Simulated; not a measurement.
Theory: DFT PBE, scalar-relativistic, plane waves, PAW, and for the lanthanide a 4f-in-core norm-conserving potential. Settings: cutoff 690 eV, Γ-centred meshes spaced at most about 0.3 Å⁻¹, and about 0.25 Å⁻¹ or finer for metals (2π included), Gaussian smearing. No spin polarisation.

Each guess is relaxed in cell and atoms at zero pressure, on a coarse mesh first where it starts far from rest and then on a converged one. The steps can't lower the symmetry of the start, but it can rise. Energies are static (0 K, no zero-point motion).

Two unrelaxed guesses for Sm3BRh:

Guess 1.

```yaml
crystal:
  lattice:
    - [4.61426, 0.00000, 0.00000]
    - [0.00000, 4.61426, 0.00000]
    - [0.00000, 0.00000, 4.61426]
  atoms:
    - { symbol: Sm, position: [0.50000, 0.00000, 0.00000] }
    - { symbol: Sm, position: [0.00000, 0.50000, 0.00000] }
    - { symbol: Sm, position: [0.00000, 0.00000, 0.50000] }
    - { symbol: B, position: [0.50000, 0.50000, 0.50000] }
    - { symbol: Rh, position: [0.00000, 0.00000, 0.00000] }
```

Guess 2.

```yaml
crystal:
  lattice:
    - [4.71044, 0.00000, 0.00000]
    - [0.00000, 4.71044, 0.00000]
    - [0.00000, 0.00000, 4.71044]
  atoms:
    - { symbol: Sm, position: [0.50000, 0.50000, 0.00000] }
    - { symbol: Sm, position: [0.00000, 0.50000, 0.50000] }
    - { symbol: Sm, position: [0.50000, 0.00000, 0.50000] }
    - { symbol: B, position: [0.50000, 0.50000, 0.50000] }
    - { symbol: Rh, position: [0.00000, 0.00000, 0.00000] }
```

Question: Do they relax into the same structure? If not, which is lower?

Answer: No. Guess 2 ends lower, by 0.48 eV/atom. Guess 1: Pm-3m at 19.6 Å³/atom → Pm-3m (antiperovskite type) at 29.9 Å³/atom; Guess 2: Pm-3m at 20.9 Å³/atom → Pm-3m (antiperovskite type) at 25.1 Å³/atom. Counting Rh or Sm atoms around B (for each partner element, those within 1.25 times its shortest distance or 1.15 times the sum of covalent radii, where it is the nearest in units of that sum or under 1.3; the shortest distance is added where it is long for a bond), the end of guess 1 has B 12 from 3.8 Å and the end of guess 2 has B 6. End of guess 1. Conventional cell: a = 5.305 Å. Sm is surrounded by 2 Rh at 2.65 Å, 4 B at 3.75 Å and 8 Sm at 3.75 Å; B is surrounded by 12 Sm at 3.75 Å; around Rh lie 6 Sm at 2.65 Å. End of guess 2. Conventional cell: a = 5.007 Å. Around Sm lie 2 B at 2.50 Å, 4 Rh at 3.54 Å and 8 Sm at 3.54 Å; B is surrounded by 6 Sm at 2.50 Å; Rh is surrounded by 12 Sm at 3.54 Å.

Ends held by symmetry can be saddle points. Neither end is the lowest form computed: that has space group P-6m2 (No. 187) and lies 4 meV/atom below the better end. Even the lowest of the cells shown lies +0.10 eV/atom against the elements. Some structure types and database cells were kept out of the candidates from the start, so a known form may be missing.

The lanthanide is trivalent by construction, without f bands, f moments or other valences. The reference runs of the other elements, and any phases without the lanthanide, used 420 eV, which shifts energies against them by under 10 meV/atom. The lanthanide's reference is the lowest of its hcp, dhcp and fcc cells.
